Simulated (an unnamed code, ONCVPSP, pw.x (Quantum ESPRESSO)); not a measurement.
# gallium: does the ONCV potential hold in the solid?

```
Element                 : gallium (Ga)
Generator               : ONCVPSP 4.0.1.1 (patched build)
Type                    : optimised norm-conserving Vanderbilt (ONCV)
Functional              : PBE
Relativity              : scalar-relativistic
Frozen core             : [Ar] 3d10
Valence charge          : 3
Reference configuration : 4s2 4p1
Partial waves           : 4s: rc 2.10 bohr, ncon 4, nbas 7, qcut 3 1/bohr, 2 projectors, debl 2.7 Ha; 4p: rc 2.30 bohr, ncon 4, nbas 9, qcut 3.9 1/bohr, 2 projectors, debl 3.9 Ha
Local potential         : polynomial inside 1.95 bohr (lpopt 5, dvloc0 6 Ha)
Core correction         : Teter function, parameters optimised by the program
```

Atomic tests: cutoffs needed: 12 Ha and 26 Ha (the cutoffs (Ha) at which the residual kinetic energy of the hardest occupied pseudo-wave falls to 1 and 0.1 mHa per electron) The cutoffs count occupied waves only; projector 2 of the p channel, the hardest unoccupied one, needs 34 Ha at the loose tolerance.; ghost test: no bound ghost flagged; GHOST(+) flagged for p at 542.2 eV; largest excitation error: -195 meV (all-electron minus pseudo) for 4s1 4p0, out of 4 test configurations.

Crystal test: bcc Ga in pw.x 7.5, no spin, 14³ k-points, Fermi–Dirac smearing 0.01 Ry, cutoffs 60/240 Ry. The reference is all-electron LAPW (unnamed code) with the same functional, mesh and smearing; V0 and B0 come from Birch–Murnaghan fits to the pressures at five volumes. Errors are pseudo minus all-electron; Δ is the rms difference of the E(V) curves that follow from these fits, minima aligned, over ±6 % about the mean V0. Mesh and smearing are coarse, so the numbers serve the comparison and aren't converged zero-temperature values; the lattice is a test structure that the element need not adopt.

| V (Å³/atom) | P all-electron (GPa) | P pseudo (GPa) |
| --- | --- | --- |
| 18.452 | 2.00 | -6.02 |
| 18.937 | 0.61 | -6.77 |
| 19.423 | -0.57 | -7.36 |
| 19.909 | -1.57 | -7.83 |
| 20.394 | -2.44 | -8.21 |

All-electron: a0 = 3.373 Å (V0 = 19.18 Å³/atom), B0 = 46.6 GPa.

Pseudopotential: mean pressure error (GPa): -6.84. The pressure does not cross zero within the volumes sampled, so no fit is given. This is a poor potential for the solid.

**Question.** At the middle volume, how do free energy and pressure move when the wave cutoff is lowered (ecutrho kept at four times it)?

**Answer.**

| cutoff (Ry) | shift of F (meV/atom) | shift of P (GPa) |
| --- | --- | --- |
| 27 | +46.9 | -0.11 |
| 36 | +40.1 | -0.39 |
| 48 | +9.8 | -0.46 |

Input at the middle volume:

```
&control
  calculation='scf', prefix='x', pseudo_dir='./', outdir='./tmp', tstress=.true., disk_io='low'
/
&system
  ibrav=0, nat=1, ntyp=1, ecutwfc=60, ecutrho=240, nbnd=8,
  occupations='smearing', smearing='fd', degauss=0.01
/
&electrons
  conv_thr=1e-09, mixing_beta=0.4, electron_maxstep=70
/
ATOMIC_SPECIES
Ga 1.0 Ga.UPF
CELL_PARAMETERS angstrom
  -1.69337095 1.69337095 1.69337095
  1.69337095 -1.69337095 1.69337095
  1.69337095 1.69337095 -1.69337095
ATOMIC_POSITIONS crystal
Ga 0.0000 0.0000 0.0000
K_POINTS automatic
14 14 14 0 0 0
```

```bash
pw.x < Ga.scf.in > Ga.scf.out
```

Lines of the output:

```
Message from routine setup:
     using ibrav=0 with symmetry is DISCOURAGED, use correct ibrav instead
     lattice parameter (alat)  =       5.5426  a.u.
     unit-cell volume          =     131.0729 (a.u.)^3
     number of electrons       =         3.00
     number of Kohn-Sham states=            8
     kinetic-energy cutoff     =      60.0000  Ry
     charge density cutoff     =     240.0000  Ry
     scf convergence threshold =      1.0E-09
     Exchange-correlation= PBE
     number of k points=   104  Fermi-Dirac smearing, width (Ry)=  0.0100
     iteration #  1     ecut=    60.00 Ry     beta= 0.40
     total energy              =      -5.91781764 Ry
     estimated scf accuracy    <       0.00405781 Ry
     iteration #  2     ecut=    60.00 Ry     beta= 0.40
     total energy              =      -5.91734523 Ry
     estimated scf accuracy    <       0.00126197 Ry
     iteration #  3     ecut=    60.00 Ry     beta= 0.40
     total energy              =      -5.91740739 Ry
     estimated scf accuracy    <       0.00000109 Ry
     iteration #  4     ecut=    60.00 Ry     beta= 0.40
     total energy              =      -5.91740986 Ry
     estimated scf accuracy    <       0.00000022 Ry
     iteration #  5     ecut=    60.00 Ry     beta= 0.40
     total energy              =      -5.91740988 Ry
     estimated scf accuracy    <          5.6E-09 Ry
     iteration #  6     ecut=    60.00 Ry     beta= 0.40
     the Fermi energy is     5.3870 ev
!    total energy              =      -5.91740989 Ry
     estimated scf accuracy    <          3.1E-10 Ry
     smearing contrib. (-TS)   =      -0.00191673 Ry
     The total energy is F=E-TS. E is the sum of the following terms:
     one-electron contribution =       2.45444800 Ry
     hartree contribution      =       0.01777142 Ry
     xc contribution           =      -3.27005224 Ry
     ewald contribution        =      -5.11766033 Ry
     convergence has been achieved in   6 iterations
          total   stress  (Ry/bohr**3)                   (kbar)     P=      -73.63
```

The run at the middle volume (104 k-points, 6 iterations) took about 16 s on one core of a shared host (Neoverse-N1, 64 threads, 124 GiB, load 51).
